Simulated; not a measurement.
# Structure search for MoW7

The calculation used DFT PBE, scalar-relativistic, plane waves, PAW. Settings: cutoff 420 eV, Γ-centred meshes spaced at most about 0.3 Å⁻¹, and about 0.25 Å⁻¹ or finer for metals (2π included), Gaussian smearing. No spin polarisation.

Energies over the elements count from the elements' standard structures at the same level, with no fitted energy shifts.

These are static total energies at zero pressure. Larger cells and other orderings weren't all tried, so the list isn't exhaustive. The k mesh leaves some 4 meV/atom of noise in the energy of each metallic cell. These runs have no spin–orbit coupling, which can matter for W.

Invented guesses were relaxed alike, and ends that match in structure were merged. ΔE counts from the first row. Coordination counts all near atoms (those within 1.25 times the shortest distance at each site; a plus sign parts nearer from farther groups; a slash parts the counts of unlike sites).

| # | reached from | type and space group | atoms | Å³/atom | coordination | ΔE (meV/atom) | gap on mesh (eV) |
| --- | --- | --- | --- | --- | --- | --- | --- |
| 1 | a cell proposed by chemical analogy | Im-3m (No. 229) | 8 | 16.1 | Mo 8+6, W 8+6 | 0 | 0.00 |
| 2 | a cell proposed by chemical analogy | Cmmm (No. 65) | 8 | 16.1 | Mo 8+6, W 8+6 | 4 | 0.00 |
| 3 | a cell proposed by chemical analogy | P4/mmm (No. 123) | 8 | 16.1 | Mo 8+6, W 8+6 | 4 | 0.00 |
| 4 | a cell proposed by chemical analogy | P4/mmm (No. 123) | 8 | 16.1 | Mo 8+6, W 8+6 | 5 | 0.00 |
| 5 | a cell proposed by chemical analogy | P4/mmm (No. 123) | 8 | 16.1 | Mo 8+6, W 8+6 | 5 | 0.00 |
| 6 | a cell proposed by chemical analogy | Pm-3 (No. 200) | 8 | 16.3 | Mo 12, W 12/2+12 | 103 | 0.00 |

The first two are tied within the noise. The first: Space group Im-3m (No. 229), cubic, a = 6.360 Å. Mo has 8 W at 2.75 Å and 6 W at 3.18 Å; around W on a site of symmetry 4/mmm lie 8 W at 2.75 Å, 2 Mo at 3.18 Å and 4 W at 3.18 Å; around W on a site of symmetry -3m lie 2 Mo at 2.75 Å, 6 W at 2.75 Å and 6 W at 3.18 Å. Its energy over the elements is 0.00 eV/atom. The formation energy is too near zero to say whether this cell lies below the elements. An observed structure of this formula, if there is one, may be missing.

```
Mo W
1.0
    -3.18010    3.18010    3.18010
     3.18010   -3.18010    3.18010
     3.18010    3.18010   -3.18010
Mo W
1 7
Direct
  0.00000 0.00000 0.00000
  0.50000 0.00000 0.50000
  0.50000 0.50000 0.50000
  0.00000 0.50000 0.50000
  0.00000 0.50000 0.00000
  0.50000 0.50000 0.00000
  0.50000 0.00000 0.00000
  0.00000 0.00000 0.50000
```

The second: Space group Cmmm (No. 65), orthorhombic, a = 3.184 Å, b = 4.492 Å, c = 18.005 Å. Mo is surrounded by 4 W at 2.75 Å, 4 Mo at 2.75 Å, 4 W at 3.17 Å and 2 Mo at 3.18 Å; W on a site of symmetry mm2 has 2 Mo at 2.75 Å, 6 W at 2.75–2.76 Å, 2 Mo at 3.17 Å and 4 W at 3.18 Å; around W on a second site of symmetry mm2 lie 8 W at 2.75–2.76 Å and 6 W at 3.18 Å; around W on a third site of symmetry mm2 lie 8 W at 2.75–2.76 Å and 6 W at 3.18 Å; 1 more site not described. Counting all near atoms, the first and the second both have Mo 8+6, W 8+6. Cells relaxed within their symmetry can be saddle points.

```
Mo W
1.0
     1.59182   -2.24604    0.00000
     1.59182    2.24604    0.00000
     0.00000    0.00000   18.00451
Mo W
1 7
Direct
  0.00000 0.00000 0.00000
  0.50000 0.50000 0.12454
  0.00000 0.00000 0.24964
  0.50000 0.50000 0.37487
  0.00000 0.00000 0.50000
  0.50000 0.50000 0.87546
  0.00000 0.00000 0.75036
  0.50000 0.50000 0.62513
```
